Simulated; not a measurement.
**Structure optimisation: titanium, diamond**

All numbers below come from DFT, PBEsol, plane waves (420 eV) with PAW, scalar-relativistic. (PAW data from PBE, frozen cores regenerated.)

k-point mesh 10×10×10, Fermi-Dirac smearing 0.1 eV, no spin polarisation. Cell and atoms relax.

Starting structure:

```yaml
crystal:
  lattice:
    - [0.0, 2.8780170575, 2.8780170575]
    - [2.8780170575, 0.0, 2.8780170575]
    - [2.8780170575, 2.8780170575, 0.0]
  atoms:
    - { symbol: Ti, position: [0.125, 0.125, 0.125] }
    - { symbol: Ti, position: [0.875, 0.875, 0.875] }
hamiltonian:
  xc: pbesol
  pseudopotentials:
    kind: paw
    paw:
      Ti: "pseudopotentials/Ti.paw"
basis:
  ecutwfc: 420
  fft_grid_basis: typed
kpoints:
  mp_grid: { grid: [10, 10, 10], shift: [0, 0, 0] }
magnetization:
  spin_polarized: false
scf:
  occupations: { method: fermi_dirac, width: 0.1 }
relax:
  max_steps: 60
  f_tol: 0.01
  cell: {}
```

Problem. What cell does the relaxation end in?

Solution. Fd-3m with a = 5.534 Å; 21.18 Å³ per atom against 23.84 at the start (-11.1 %).

Problem. How much energy does the relaxation gain?

Solution. 30.9 meV per atom.

Path of the relaxation (the plane waves are chosen anew near the end, which can shift the energy a little):

| step | E − E(final) (meV/atom) | V (Å³/atom) | P (GPa) | max force (eV/Å) |
| --- | --- | --- | --- | --- |
| 0 | 30.86 | 23.839 | -3.46 | 0.000 |
| 1 | 10.59 | 22.703 | -2.19 | 0.000 |
| 2 | -0.05 | 20.980 | 0.31 | 0.000 |
| 3 | -0.23 | 21.182 | 0.00 | 0.000 |
| 4 | 0.00 | 21.182 | 0.01 | 0.000 |

The PBEsol relaxation behind this (2 atoms in its input) took 4.1 s of wall time on 2 threads of Arm Neoverse V2. The host was shared, and the program was a development build.
